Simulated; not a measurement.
# CuSe (NiAs-type structure)

Method: PBE, scalar-relativistic; collinear spin; PAW, 420 eV, Γ-centred 10×10×6 mesh, 0.05 eV Gaussian smearing; PAW files: the program's generated set soft_2.

```cif
data_structure
_symmetry_space_group_name_H-M 'P6_3/mmc'
_symmetry_Int_Tables_number 194
_cell_length_a 3.8695
_cell_length_b 3.8695
_cell_length_c 5.3013
_cell_angle_alpha 90.000
_cell_angle_beta 90.000
_cell_angle_gamma 120.000
_cell_volume 68.74
loop_
_atom_site_label
_atom_site_type_symbol
_atom_site_symmetry_multiplicity
_atom_site_Wyckoff_symbol
_atom_site_fract_x
_atom_site_fract_y
_atom_site_fract_z
_atom_site_occupancy
Cu1 Cu 2 a 0.00000 0.00000 0.00000 1
Se1 Se 2 c 0.33333 0.66667 0.25000 1
```

The structure was built from a prototype; whether the compound forms in it isn't claimed.

Magnetic state: non-magnetic, site spin moments none.

The cell above was scaled in volume, and shape and atoms were relaxed at each volume within its symmetry. Energies are counted from the cell above.

Cell and atoms are those of this level's equilibrium.

| V (Å³/atom) | ΔE (meV/atom) | P (GPa) |
| --- | --- | --- |
| 16.24 | 16.4 | 5.9 |
| 16.50 | 8.4 | 4.1 |
| 16.84 | ? | ? |
| 17.19 | 0.0 | 0.0 |
| 17.53 | 1.8 | -1.7 |
| 17.87 | 7.1 | -3.2 |
| 18.39 | 20.6 | -5.1 |
| 18.90 | 39.9 | -6.8 |

Task: Fill in the withheld row.

Result: ΔE (meV/atom): 2.1, P (GPa): 1.9.

Task: What do the points give for the equilibrium volume, the bulk modulus and its pressure derivative (third-order Birch–Murnaghan)?

Result: V0 = 17.19 Å³/atom, B0 = 90 GPa, B0′ = 4.9.

B0·V0 = 89.9 GPa × 17.19 Å³ = 9.64 eV/atom sets the scale: near the minimum ΔE ≈ ½ B0 V0 x², with x = V/V0 − 1, and a pressure of 0.9 GPa squeezes the volume by about 1 %. At the ends of the curve: x = −5.5 % predicts 14.7 meV/atom and the run gives 16.4; x = +10.0 % predicts 48.0 meV/atom and the run gives 39.9. The lopsidedness is anharmonic: atoms resist being pushed together more than being pulled apart. The run is a metal.

Time and hardware: 8 of the runs behind this (inputs of 4 atoms) took 25 to 51 s of wall time each (median 35 s), on 2 threads of Arm Neoverse V1. Launch command: `dft run input.yaml --threads 2 --pin off --max-ram 2662MiB --backend cpu --events-out ev --progress --plain --runs-dir out`. The hosts were shared with other jobs. The program was a development build.
